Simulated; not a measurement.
Runs of the program on CoP. The structure is tetragonal, space group P4/mmm (No. 123). Conventional cell: a = 2.739 Å, b = 2.739 Å, c = 2.960 Å, α = 90.00°, β = 90.00°, γ = 90.00°. Co (site symmetry 4/mmm) has 8 P at 2.44 Å and 4 Co at 2.74 Å as nearest neighbours. P (site symmetry 4/mmm) is surrounded by 8 Co at 2.44 Å and 4 P at 2.74 Å. The cell was built by a generator and needn't be a form met in nature.

```csv
level,U,hubbard projectors,double counting,gap on the mesh (eV),pressure (GPa),moment (μB)
r2SCAN+U,Co d U = 2 eV,ortho-atomic (the default),fll (the default),none,(c),1.33
r2SCAN+U,Co d U = 4 eV,ortho-atomic (the default),fll (the default),none,10.1,1.36
r2SCAN+U,Co d U = 5 eV,ortho-atomic (the default),fll (the default),none,19.1,1.43
r2SCAN+U,Co d U = 3 eV,ortho-atomic (the default),fll (the default),none,(a),1.36
r2SCAN,-,-,-,none,(b),1.06
r2SCAN+U,Co d U = 6 eV,ortho-atomic (the default),fll (the default),none,43.8,1.76
r2SCAN+U,Co d U = 1 eV,ortho-atomic (the default),fll (the default),none,4.6,1.28
```

Alike in all rows: task projected density of states; potentials or basis built-in PAW; spin collinear, ferromagnetic start; cell as given; k mesh 10 × 10 × 9; cutoff (eV) 500; smearing fermi-dirac 0.05 eV.

**Question.** Fill in the values left out.

**Answer.** (a) 7.8; (b) 0.9; (c) 6.1.

Caveats: the magnetic or orbital state may not be the lowest; a cell with one magnetic atom can't hold antiferromagnetic order, which such compounds often take; the PAW data sets come from PBE, with cores solved anew for the run's functional, which leaves a small shift of forces and pressure; the U is typed as a test and isn't derived for this compound (some runs); the pressure on the cell as given is tens of GPa (some runs).

A gap of «none» marks a metal or a gap under the smearing width.

Runs at the PBE level aren't shown here.

Cost: 7 timed runs behind this (inputs of 2 atoms) took 19 s to 2.7 min of wall time each (median 23 s), on 2 threads of Arm Neoverse V1. Launch command: `dft run input.yaml --threads 2 --pin off --max-ram 5632MiB --backend cpu --events-out ev --progress --plain --runs-dir out`. The hosts were shared, so the times are rough. The program was a development build.
